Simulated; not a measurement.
**NaFeO2-type NaLuS2**

The computed numbers are results of PBEsol, scalar-relativistic (no spin polarisation) in a plane-wave PAW code at 420 eV, Γ-centred 10×10×10 mesh, 0.05 eV Gaussian smearing; PAW files: the program's generated set soft_2.

```
Na Lu S
1.0
     1.92441    1.11106    6.58841
    -1.92441    1.11106    6.58841
     0.00000   -2.22212    6.58841
Na Lu S
1 1 2
Direct
  0.50000 0.50000 0.50000
  0.00000 0.00000 0.00000
  0.25873 0.25873 0.25873
  0.74127 0.74127 0.74127
```

The start was a prototype's sites filled with these elements; the Crystallography Open Database holds the compound in this structure.

Cell and atoms are those of this level's equilibrium.

The cell has space group R-3m (read at 0.01 Å). In it the stress is 0.02, 0.02, -0.01, 0.00, 0.00, 0.00 GPa and the largest force component 0.004 eV/Å. Each change below starts from this cell, without further relaxation. Stress is in GPa, positive in compression, in the order xx, yy, zz, yz, xz, xy; energies are counted from the cell above.

Q: What happens when atom 3 (S) is moved by 0.05 Å along y?

A: The energy changes by 5.5 meV per cell, and the force on it along the shift is -0.216 eV/Å (−F/u = 4.33 eV/Å²). Stress: 0.24, -0.15, 0.04, 0.55, 0.00, 0.00. The gap on the mesh goes from 2.08 eV to 2.07 eV.
```tsv
atom	Fx (eV/Å)	Fy	Fz
Na1	0.000	0.036	-0.003
Lu2	0.000	0.114	0.013
S3	0.000	-0.216	-0.015
S4	0.000	0.067	0.005
```
In a harmonic crystal the energy would rise by −½F·u = ½ × 4.33 × 0.05² eV = 5.4 meV, which matches.

Q: What stress follows from an engineering strain of -2 % in yz, atoms carried along?

A: 0.34, -0.25, 0.04, 1.05, 0.00, 0.00 GPa; the energy changes by 5.6 meV per cell. The gap on the mesh goes from 2.08 eV to 2.05 eV.
| atom | Fx (eV/Å) | Fy | Fz |
| --- | --- | --- | --- |
| Na1 | 0.000 | 0.000 | 0.000 |
| Lu2 | 0.000 | 0.000 | 0.000 |
| S3 | 0.000 | -0.120 | -0.009 |
| S4 | 0.000 | 0.120 | 0.009 |
The change of the stress over the strain gives a clamped-atom stiffness of about 52 GPa for this component.
In a harmonic crystal the energy would rise by V(½Cε² − σ₀ε), with σ₀ the stress of the unstrained cell, = 5.5 meV, which matches.

Semilocal functionals underestimate band gaps, commonly by a third or more. Spin–orbit coupling, which matters for such heavy elements, is left out.

Run times: 3 timed runs behind this (PBEsol single point; inputs of 4 atoms) took 17 to 28 s of wall time each, on 4 threads (processor not recorded). The program was a development build.
